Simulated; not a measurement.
# In₂P: competing structures

All numbers below come from DFT PBE, scalar-relativistic, plane waves, PAW. Settings: cutoff 420 eV, Γ-centred meshes spaced at most about 0.3 Å⁻¹, and about 0.25 Å⁻¹ or finer for metals (2π included), Gaussian smearing. No spin polarisation.

Energies over the elements count from the elements' standard structures at the same level, with no fitted energy shifts. The references include black phosphorus.

All energies are static (0 K, no zero-point motion). Larger cells and other orderings weren't all tried, so the list isn't exhaustive. In P3_121, Fmmm, P6/mmm an odd number of electrons in the primitive cell allows no gap without spin; a larger cell or a magnetic state could open one. The reference form of P is held partly by dispersion forces, which this level lacks.

Invented guesses were relaxed alike, and ends that match in structure were merged. ΔE counts from the first row. Coordination counts P atoms around In (those within 1.25 times the shortest such distance or 1.15 times the sum of covalent radii; the shortest distance is added where it is long for a bond). The ends were matched against large subsets of the Crystallography Open Database and the Materials Project, so a missing match doesn't prove that a structure is unreported.

| # | reached from | type and space group | atoms | Å³/atom | coordination | ΔE (meV/atom) | gap on mesh (eV) | in databases |
| --- | --- | --- | --- | --- | --- | --- | --- | --- |
| 1 | anti-quartz type (P3_121) | P3_121 (No. 152) | 9 | 33.6 | In 2 | 0 | 0.00 | no match |
| 2 | 4-, 6-connected net, elements by coordination | I4_1/amd (No. 141) | 6 | 26.1 | In 2 | 17 | 0.00 | no match |
| 3 | 4-, 6-connected net, elements by coordination | Fmmm (No. 69) | 3 | 29.0 | In 2 | 143 | 0.00 | no match |
| 4 | Li2Pt type (P6/mmm) | P6/mmm (No. 191) | 3 | 23.9 | In 6 from 3.4 Å | 199 | 0.00 | no match |

The lowest: Space group P3_121 (No. 152), trigonal, a = 7.077 Å, c = 6.963 Å. In has 2 P at 2.57–2.61 Å, 1 In at 2.84 Å and 1 In at 3.25 Å; P is surrounded by 4 In at 2.57–2.61 Å. Its energy over the elements is +0.20 eV/atom. A positive value: parting into the elements would lower its energy. An observed structure of this formula, if there is one, may be missing.

```
In P
1.0
     7.07677    0.00000    0.00000
    -3.53839    6.12866    0.00000
     0.00000    0.00000    6.96292
In P
6 3
Cartesian
  1.6154 1.6183 2.1900
  4.8676 0.5898 4.5110
  4.1322 3.9206 6.8320
  0.5938 2.2081 4.7729
  -1.9230 4.5104 2.4519
  1.3292 5.5388 0.1310
  3.6618 0.0000 2.3210
  -1.8309 3.1712 4.6419
  1.7075 2.9574 0.0000
```

The second: Space group I4_1/amd (No. 141), tetragonal, a = 8.659 Å, c = 4.176 Å. In is surrounded by 2 P at 2.67 Å, 4 In at 3.23 Å and 2 P at 3.39 Å; P has 4 In at 2.67 Å and 4 In at 3.39 Å. Counting P atoms around In, the first and the second both have In 2. Cells relaxed within their symmetry can be saddle points. Some types were kept out of the candidates beforehand, so the set may lack a known form.
